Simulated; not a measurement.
## Errors in the atomisation enthalpy at 298 K

6 molecules with nitrogen; the atomisation enthalpy at 298 K in kJ/mol, computed less measured. Shapes, held fixed at every level: PBE0-D4/def2-TZVP. Flexible molecules stand in one conformer, not always the lowest. Thermal terms are harmonic and unscaled (PBE0-D4/def2-TZVP); the spin-orbit lowering of the free atoms is taken from their spectra. Programs: an electronic-structure code. Measured values: Active Thermochemical Tables, CRC Handbook of Chemistry and Physics, NIST-JANAF tables.

Levels: A = HF/def2-SVP; B = r2SCAN-D4/def2-TZVPP; C = B2PLYP/def2-TZVPP.

```
               molecule  from tabulated heats      A    B    C
NOF (nitrosyl fluoride)                   867   -655  +38  +16
    CH2N (SMILES C=[N])                  1387   -446   +8   -3
     C2H7N (SMILES CCN)                  3480   -962  -10  -29
    C4H9N (pyrrolidine)                  5306  -1425   -5  -58
  C5H9N (pivalonitrile)                  6021  -1590  -10  -57
 C4H11N (isobutylamine)                  5837  -1530   -9  -62
```

Sum up the errors.


```
               level           kind  mean error  mean absolute error  worst case
         HF/def2-SVP   Hartree–Fock     -1101.3               1101.3       C5H9N
r2SCAN-D4/def2-TZVPP       meta-GGA        +2.0                 13.3         NOF
   B2PLYP/def2-TZVPP  double hybrid       -32.2                 37.5      C4H11N
```

On this set r2SCAN-D4/def2-TZVPP has the smallest mean absolute error and HF/def2-SVP the largest. HF/def2-SVP is too low in 6 of 6; r2SCAN-D4/def2-TZVPP is too low in 4 of 6; B2PLYP/def2-TZVPP is too low in 5 of 6. The tabulated value of NOF is in doubt (older tables, estimates, or at odds with other calculations) and kept here. Over the 5 molecules whose values aren't doubted the mean absolute errors are A 1190.6; B 8.4; C 41.8. For HF/def2-SVP the error grows with the size of the molecule. Hartree–Fock lacks correlation and underbinds. Spin contamination: CH2N (⟨S²⟩ up to 0.93). Open shells run unrestricted. The set is small.

Timing: 24 timed runs behind this (inputs of 3 to 16 atoms) needed 0.61 s to 6.2 min of wall time each (median 6.8 s), on 2 to 4 threads of AMD EPYC 7R13 or AMD EPYC 7R43 (where recorded), plus one NVIDIA H100 GPU for 4 of the runs. Of these: r2SCAN-D4/def2-TZVPP single point (6 runs), 1.2 to 10 s each on 2 to 4 threads, plus one NVIDIA H100 GPU for one of the runs; PBE0-D4/def2-TZVP vibrational analysis (6 runs), 4.1 s to 6.2 min each on 2 to 4 threads, plus one NVIDIA H100 GPU for one of the runs. Each time covers all that its run computed. Some hosts and some GPUs were shared with other jobs. The program was a development build.
